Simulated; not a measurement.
The cell of CaAlBrCl₃ is invented: species swapped into a database cell of LiGeSbTe3 (P3m1, No. 156), with Al on the Li sites, Br on the Ge sites, Ca on the Sb sites and Cl on the Te sites. Lengths were set from tabulated atomic sizes, so they are only a guess.

```cif
data_structure
_symmetry_space_group_name_H-M 'P3m1'
_symmetry_Int_Tables_number 156
_cell_length_a 4.2549
_cell_length_b 4.2549
_cell_length_c 10.6088
_cell_angle_alpha 90.000
_cell_angle_beta 90.000
_cell_angle_gamma 120.000
_cell_volume 166.34
loop_
_atom_site_label
_atom_site_type_symbol
_atom_site_symmetry_multiplicity
_atom_site_Wyckoff_symbol
_atom_site_fract_x
_atom_site_fract_y
_atom_site_fract_z
_atom_site_occupancy
Ca1 Ca 1 a 0.00000 0.00000 0.99943 1
Al1 Al 1 b 0.33333 0.66667 0.66341 1
Br1 Br 1 c 0.66667 0.33333 0.35009 1
Cl1 Cl 1 c 0.66667 0.33333 0.82389 1
Cl2 Cl 1 b 0.33333 0.66667 0.16931 1
Cl3 Cl 1 a 0.00000 0.00000 0.49386 1
```

The calculation used DFT PBE, scalar-relativistic, plane waves, PAW. Cutoff 420 eV, Gaussian smearing, Γ-centred meshes. Cell and atoms relax first on a coarse mesh, the cell is then made exact in the group found at 0.06 to 0.08 Å, and last on a converged mesh; the steps can't lower the symmetry of their start. No spin polarisation.

A guess keeps its type if space group and coordination stay and the shape of the cell changes little (axis ratios within about 15 %, angles within 6°); the volume may change.

Q: Does it keep its structure type, or change into something else?

A: It doesn't keep its type. The symmetry stays P3m1 (No. 156). The volume per atom grows by 14.2 %, from 27.7 to 31.6 Å³. The shortest distance goes from 2.89 Å (Br–Cl) to 2.64 Å (Al–Cl). The ratio c/a of the conventional cell changes by a factor of 1.34. Counting neighbours within 15 % of an atom's shortest distance, the start has Al 6, Br 6, Ca 6, Cl 6 and the end Al 6, Br 3, Ca 6, Cl 3. In detail, at the end Ca is surrounded by 6 Cl at 2.74 Å; Al is surrounded by 3 Cl at 2.64 Å and 3 Br at 2.76 Å; Br is surrounded by 3 Al at 2.76 Å; Cl on its first site is surrounded by 3 Ca at 2.74 Å; 2 more sites not described.

```xyz
6
Lattice="4.0334 0.0000 0.0000 -2.0167 3.4930 0.0000 0.0000 0.0000 13.4779" Properties=species:S:1:pos:R:3 pbc="T T T"
Ca    0.0000    0.0000   13.4299
Al    0.0000    2.3287    6.8676
Br    2.0167    1.1643    5.3837
Cl    2.0167    1.1643   11.9834
Cl    0.0000    2.3287    1.4021
Cl    0.0000    0.0000    8.1058
```

The last run used a 12×12×4 mesh (in the run's order of axes) for its 6-atom cell and Gaussian smearing of 0.10 eV. No dispersion correction is applied, so the spacing and binding between layers, chains or molecules are poorly described. An odd number of electrons in the primitive cell allows no gap without spin; a larger cell or a magnetic state could open one. Symmetry constrained the relaxation, so the result can be a saddle point. Another cell of the same search, in P1, lies 96 meV/atom lower, so this cell isn't the stable form at this level.

Cost: 4 of the runs behind this (PBE cell relaxation; inputs of 6 to 12 atoms) took 75 s to 5.2 min of wall time each, on 1 to 4 threads of Arm Neoverse V1. Launch command of the longest: `dft run input.yaml --threads 4 --pin off --max-ram 10240MiB --backend cpu --events-out ev --progress --plain --runs-dir out`. The hosts were shared, and the program was a development build.
